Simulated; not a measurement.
**Structure search for ScAl2P3**

These are results of DFT PBE, scalar-relativistic, plane waves, PAW, not measurements. Settings: cutoff 420 eV, Γ-centred meshes spaced at most about 0.3 Å⁻¹, and about 0.25 Å⁻¹ or finer for metals (2π included), Gaussian smearing. No spin polarisation.

Energies over the elements count from the elements' standard structures at the same level, with no fitted energy shifts. The references include black phosphorus.

All energies are static (0 K, no zero-point motion). Only the structures computed here compete, so a lower one can exist. The reference form of P is held partly by dispersion forces, which this level lacks.

Invented guesses were relaxed alike, and ends that match in structure were merged. ΔE counts from the first row. Coordination counts P atoms around Al and Sc (those within 1.25 times the shortest such distance or 1.15 times the sum of covalent radii, 1.27 where that leaves under three; a plus sign parts nearer from farther groups; the shortest distance is added where it exceeds 1.18 times the sum of covalent radii; a slash parts the counts of unlike sites). The ends were matched against large subsets of the Crystallography Open Database and the Materials Project, so a missing match doesn't prove that a structure is unreported.

```csv
#,reached from,type and space group,atoms,Å³/atom,coordination,ΔE (meV/atom),gap on mesh (eV),in databases
1,Ti2CuSb3 type (P-4m2),P-4m2 (No. 115),6,16.9,"Sc 4+4, Al 5",0,0.00,no match
2,random cell,P4/mmm (No. 123),6,16.7,"Sc 8, Al 8 from 2.8 Å",127,0.00,no match
3,random cell,P4mm (No. 99),6,18.8,"Sc 5, Al 4/5",242,0.00,no match
4,Er2Fe3Cu type (R-3m),R-3m (No. 166),6,17.0,"Sc 6, Al 9 from 2.9 Å",366,0.00,no match
5,SmB2Ir3 type (P6/mmm),P6/mmm (No. 191),6,18.4,"Sc 12 from 3.5 Å, Al 6",559,0.00,no match
```

The lowest: Space group P-4m2 (No. 115), tetragonal, a = 3.609 Å, c = 7.786 Å. Sc is surrounded by 4 P at 2.55 Å and 4 P at 3.11 Å; Al is surrounded by 5 P at 2.51–2.56 Å; P on a site of symmetry 2mm has 5 Al at 2.51–2.56 Å; P on a site of symmetry -4m2 is surrounded by 4 Sc at 2.55 Å. Its energy over the elements is −0.47 eV/atom. A negative formation energy is needed for stability but isn't enough: competing phases decide. An observed structure of this formula, if there is one, may be missing.

```
CELL_PARAMETERS angstrom
3.60939 0.00000 0.00000
0.00000 3.60939 0.00000
0.00000 0.00000 7.78588
ATOMIC_POSITIONS crystal
Sc 0.00000 0.00000 0.00000
Al 0.00000 0.50000 0.64794
Al 0.50000 0.00000 0.35207
P 0.00000 0.50000 0.32541
P 0.50000 0.00000 0.67459
P 0.50000 0.50000 0.00000
```

The second: Space group P4/mmm (No. 123), tetragonal, a = 3.444 Å, c = 8.431 Å. Sc has 8 P at 2.69 Å, 2 Al at 2.88 Å and 4 Sc at 3.44 Å; Al has 1 Al at 2.67 Å, 4 P at 2.78 Å, 1 Sc at 2.88 Å, 4 P at 2.99 Å and 4 Al at 3.44 Å; around P on a site of symmetry 4mm lie 1 P at 2.29 Å, 4 Sc at 2.69 Å, 4 Al at 2.99 Å and 1 P at 3.07 Å; around P on a site of symmetry 4/mmm lie 8 Al at 2.78 Å, 2 P at 3.07 Å and 4 P at 3.44 Å. Counting P atoms around Al and Sc, the first has Sc 4+4, Al 5 and the second has Sc 8, Al 8 from 2.8 Å. The second holds P–P pairs (shortest 2.29 Å); in the first the shortest P–P distance is 3.11 Å. Cells relaxed within their symmetry can be saddle points. Some structure types and database cells were kept out of the candidates from the start, so a known form may be missing.
